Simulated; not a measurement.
SrTe in the CsCl-type structure: what the numbers say

Level of theory: DFT, r²SCAN, scalar-relativistic, no spin polarisation; plane waves to 500 eV with PAW datasets, Γ-centred 8×8×8 mesh, 0.05 eV Gaussian smearing; PAW files: the program's generated set soft_2.

This is a trial structure: the heavier alkaline earths' oxides and chalcogenides take the rock-salt structure.

The relaxed structure (symmetry read at 0.01 Å). Symmetry: Pm-3m, No. 221, cubic system. Conventional cell: a = 4.077 Å, b = 4.077 Å, c = 4.077 Å, α = 90.00°, β = 90.00°, γ = 90.00°. Around Sr (site symmetry m-3m) lie 8 Te at 3.53 Å. Te (site symmetry m-3m) has 8 Sr at 3.53 Å as nearest neighbours. (Shells end 15 % past the nearest neighbour.)

Results at this level of theory:

| Item | Value |
| --- | --- |
| Volume | 33.90 Å³/atom |
| Band gap | 0.91 eV |
| Smallest direct gap | 0.91 eV |
| Bader charges | Sr 1.48; Te -1.48 e |
| Formation energy from the elements (0 K, uncorrected) | -1.78 eV/atom |
| Bulk modulus (Birch–Murnaghan) | 38 GPa |
| Pressure derivative B0′ | 4.2 |
| Shear modulus (Hill) | 14.5 GPa |
| Young's modulus | 39 GPa |
| Poisson's ratio | 0.33 |
| Elastically stable | yes |

Problem. Should it be a metal or an insulator?

Solution. Formal charges Sr²⁺, Te²⁻ balance and leave closed shells on every ion, so a band insulator is expected, and the gap is 0.91 eV.

Problem. What fixes the bond lengths?

Solution. Shannon's ionic radii give a check on the bond lengths: Sr²⁺ with 8 neighbours 1.26 Å + Te²⁻ 2.21 Å (six-fold value) = 3.47 Å against a computed mean of 3.53 Å. Sums and bonds agree within 3 %, so ion sizes set the bond lengths.

Bader charges against formal ones: Sr +1.48 (+2), Te −1.48 (−2). The cations give up 74 % of the formal charge; Bader charges stay under formal ones because the anions' density reaches into the cations' basins.

Problem. How stiff is it, in energy terms?

Solution. B0·V0 = 38.2 GPa × 33.90 Å³ = 8.08 eV/atom sets the scale: near the minimum ΔE ≈ ½ B0 V0 x², with x = V/V0 − 1, and a pressure of 0.4 GPa squeezes the volume by about 1 %. At the ends of the curve: x = −4.0 % predicts 6.5 meV/atom and the run gives 6.9; x = +7.0 % predicts 19.8 meV/atom and the run gives 17.6. The lopsidedness is anharmonic: atoms resist being pushed together more than being pulled apart.

Kohn–Sham gaps of semilocal functionals lie under measured ones, often by a third or more. For elements this heavy, spin–orbit coupling would shift levels and gaps; it isn't included here.

Wall times with 2 atoms in the input, where recorded: r2SCAN single point (6 runs), 5.4 to 24 s each; r2SCAN elastic-constant run, 58 s. They ran on 2 threads (processor not recorded). Launch command: `dft run input.yaml --threads 2 --pin off --max-ram 2662MiB --backend cpu --events-out ev --progress --plain --runs-dir out`. Each time covers all that its run computed. The program was a development build.
